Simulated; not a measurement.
Is this CuNi stable against decomposition?

Theory: DFT PBE, scalar-relativistic, plane waves, PAW. All cells share a 420 eV cutoff and Γ-centred k meshes spaced at most about 0.3 Å⁻¹ (about 0.25 or finer for metals, 2π included). No spin polarisation.

Formation energies are uncorrected and refer to the elements' standard structures at the same level.

All energies are static (0 K, no zero-point motion). For metals, differences of a few meV/atom aren't resolved. Spin polarisation was left out, though Ni can carry moments; a magnetic state may lie lower.

The competitors are the elements and 3 reference phases of this chemical system (from databases or known types: Cu3Ni, CuNi, CuNi3), relaxed at the same level; other known phases may be missing.

The candidate was reached from: a cell proposed by chemical analogy.

```cif
data_structure
_symmetry_space_group_name_H-M 'R-3m:H'
_symmetry_Int_Tables_number 166
_cell_length_a 2.5132
_cell_length_b 2.5132
_cell_length_c 12.4078
_cell_angle_alpha 90.000
_cell_angle_beta 90.000
_cell_angle_gamma 120.000
_cell_volume 67.87
loop_
_atom_site_label
_atom_site_type_symbol
_atom_site_symmetry_multiplicity
_atom_site_Wyckoff_symbol
_atom_site_fract_x
_atom_site_fract_y
_atom_site_fract_z
_atom_site_occupancy
Cu1 Cu 3 a 0.00000 0.00000 0.00000 1
Ni1 Ni 3 b 0.66667 0.33333 0.83333 1
```

**Question.** Into what would it decompose?

**Answer.** Its formation energy is 0.016 eV/atom. The lowest competing mixture at this composition is this:

```tsv
phase	space group	source	share of atoms	ΔE_f (eV/atom)
Cu	-	element	0.5000	-0.0001
Ni	-	element	0.5000	-0.0004
```

The lowest database cells of Cu (-0.0001) and Ni (-0.0004) lie slightly below the reference, hence the non-zero entries.

The mixture lies at 0.000 eV/atom, and the candidate lies 16 meV/atom above it. The same end was reached from a Materials Project cell. Such a margin is small enough for a metastable phase. Whether it is a true minimum wasn't tested by phonons. It has the CuPt (L1_1) type.
